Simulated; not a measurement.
## Structures of Ca3Sb: which is lowest?

Plane-wave DFT with scalar-relativistic PAW potentials, cutoff 420 eV, Γ-centred meshes chosen by cell and gap, Gaussian smearing with energies taken to zero width. Every cell was relaxed (cell and atoms) in a run of its own, within the symmetry of its start. Functional: PBE.

Relaxed structures (starts from databases or built by putting these elements on another compound's sites):
A. Pm-3n, 8 atoms in the computed cell, a = 6.397 Å; sites (symmetry × multiplicity) Ca -4m.2 × 6, Sb m-3. × 2; start: built
B. R-3c, 8 atoms in the computed cell, a = 7.382 Å, c = 21.164 Å; sites (symmetry × multiplicity) Ca .2 × 18, Sb -3. × 6; start: built

Question: Rank them by energy. Could pressure change the order?

Answer:
| structure | group | E − E(lowest) (meV/atom) | V (Å³/atom) | gap on mesh (eV) |
| --- | --- | --- | --- | --- |
| B | R-3c | 0.0 | 41.61 | 0.00 |
| A | Pm-3n | 87 | 32.73 | 0.00 |

B is lowest, 87 meV/atom under A. A is denser by 8.89 Å³/atom, so pressure favours it: ΔE/ΔV, with ΔE in eV and 1 eV/Å³ = 160.2 GPa, gives about 1.6 GPa for equal enthalpy if both cells were rigid, a rough figure since the two compress differently. Other structures may lie lower than all of these, and vibrations aren't counted.

Spin-orbit coupling is left out, which matters for the bands of heavy elements.

Timing: of two timed runs behind this (PBE cell relaxation; inputs of 8 atoms), the shorter took 18 s of wall time and the longer 79 s, on one thread of Intel Xeon 6975P-C (Granite Rapids). Launch command: `dft run input.yaml --threads 1 --pin off --max-ram 2560MiB --backend cpu --events-out ev --progress --plain --runs-dir out`. The hosts were shared, so the times are rough. The program was a development build.
